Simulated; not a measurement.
Input for the program (plane-wave DFT, PAW):

```yaml
crystal:
  lattice:
    - [4.4007106744, 0.0, 0.0]
    - [-2.2003553372, 3.8111272387, 0.0]
    - [0.0, 0.0, 32.0]
  atoms:
    - { symbol: Sr, position: [0.0, 0.0, 0.5] }
    - { symbol: Cl, position: [0.3333333333, 0.6666666667, 0.5441664898] }
    - { symbol: Cl, position: [0.6666666667, 0.3333333333, 0.4558335102] }
  periodic: [true, true, false]
basis:
  ecutwfc: 420
kpoints:
  mp_grid: { grid: [6, 6, 1] }
  band_path:
    path:
      - [0, 0, 0]
      - [0.5, 0, 0]
      - [0.333333333333, 0.333333333333, 0]
      - [0, 0, 0]
    npoints: 16
hamiltonian:
  xc: pbe
  dispersion: d3bj
scf:
  occupations: { method: gaussian, width: 0.02 }
output:
  forces: true
  stress: true
  eigenvalues: true
  populations: true
  dos: { projected: true, de: 0.02, nscf_kmesh: { grid: [12, 12, 1] } }
  bader: true
```

It can be run as
```bash
dft run input.yaml --threads 1 --pin off --backend cpu --events-out ev --progress --plain --runs-dir out  # memory cap (--max-ram) not shown
```

Level of theory: DFT PBE+D3(BJ), scalar-relativistic, plane waves, PAW.

Abridged output (final results; tables in files aren't shown):

```
SCF 1 converged in 6 iterations: F = -5710.959802 eV  dr2 = 1.87e-8
SCF converged after 6 iterations
Free energy (F): -5710.959802 eV
Harris-Foulkes:  -5710.959802 eV  (|F-HF|=6.84e-8)
Internal energy: -5710.959802 eV  (E = F + TS)
E sigma→0 (E₀):  -5710.959802 eV
Fermi energy:    -5.084470 eV
--- Per-component energies (eV) ---
  E_band       = -399.344849
  E_kinetic    = 568.091129
  E_local      = -21750.217262  (includes V_loc(G=0)·N_el)
  E_nonlocal   = 258.941032
  E_hartree    = 10482.855753
  E_xc         = -388.615663
  E_vxc        = -407.344475  (∫ρ·V_xc dr)
  E_paw        = -4013.350157  (= ΣΔE_a)
  E_vpaw       = -34.538386  (= ΣTr[D̂ρ^β])
  E_aug_tail   = 0.000179  (compensation charges beyond the density's cutoff)
  E_ewald      = 9131.717238
  E_disp       = -0.382050  (pairwise vdW)
  E_smearing   =  0.000000  (= −TS)
--- Forces (eV/Å), atoms counted from 1 ---
  atom   1  Sr     0.00000000     0.00000000     0.00000000
  atom   2  Cl     0.00000000     0.00000000    -0.00034949
  atom   3  Cl     0.00000000     0.00000000     0.00034949
--- 2D stress c σ (N/m, compression-positive) ---
        0.001042       0.000000       0.000000
        0.000000       0.001042       0.000000
        0.000000       0.000000       0.000000
  P = ½ c Tr σ = 0.0010 N/m
--- Band table (eV; the first three rows and the last of 7) ---
  k-point 0: bands = ["-40.2548", "-22.5302", "-22.2322", "-22.2322", "-20.4451", "-19.9067", "-9.2159", "-8.9655", "-8.9655", "-8.1590", "-8.1590", "-8.1068", "-2.1504", "-1.0528", "-1.0528", "-0.8401"]
  k-point 1: bands = ["-40.2526", "-22.4896", "-22.3609", "-22.2427", "-20.2879", "-19.9756", "-9.1639", "-9.0214", "-8.9063", "-8.3925", "-8.2401", "-8.0259", "-1.6768 (-1.6768°)", "-1.2700 (-1.2700°)", "-0.7442", "-0.7373"]
  k-point 2: bands = ["-40.2480", "-22.5943", "-22.3749", "-22.2637", "-20.2029", "-19.9389", "-9.3232", "-8.9726", "-8.7775", "-8.5021", "-8.4044", "-8.0673", "-1.7155", "-0.5106 (-0.5106°)", "-0.3650", "-0.0409"]
  k-point 6: bands = ["-40.2446", "-22.5187", "-22.5187", "-22.3146", "-20.0178", "-20.0178", "-9.1862", "-8.9856", "-8.9856", "-8.3963", "-8.3683", "-8.3683", "-0.9494", "-0.7144", "-0.7144", "0.9629"]
  ° read free of the cell's end (the report's vacuum.weakly_bound_levels)
--- Löwdin populations: 3 sites ---
  site symbol q [e]
     0     Sr      8.3250
     1     Cl      7.7310
     2     Cl      7.7310
  spilling = 0.008873 (of n_electrons = 24.000000)
--- Bader charges: 3 sites ---
  site symbol charge [e]  shift [e]
     0     Sr      1.5954     0.0000
     1     Cl     -0.7977     0.0000
     2     Cl     -0.7977     0.0000
  estimated error of the sums over rays = 3.7e-4 e
```

The calculation finished and met its thresholds.

Timing: the PBE+D3(BJ) single point behind this (3 atoms in its input) took 37 s of wall time on one thread (processor not recorded). The program was a development build.
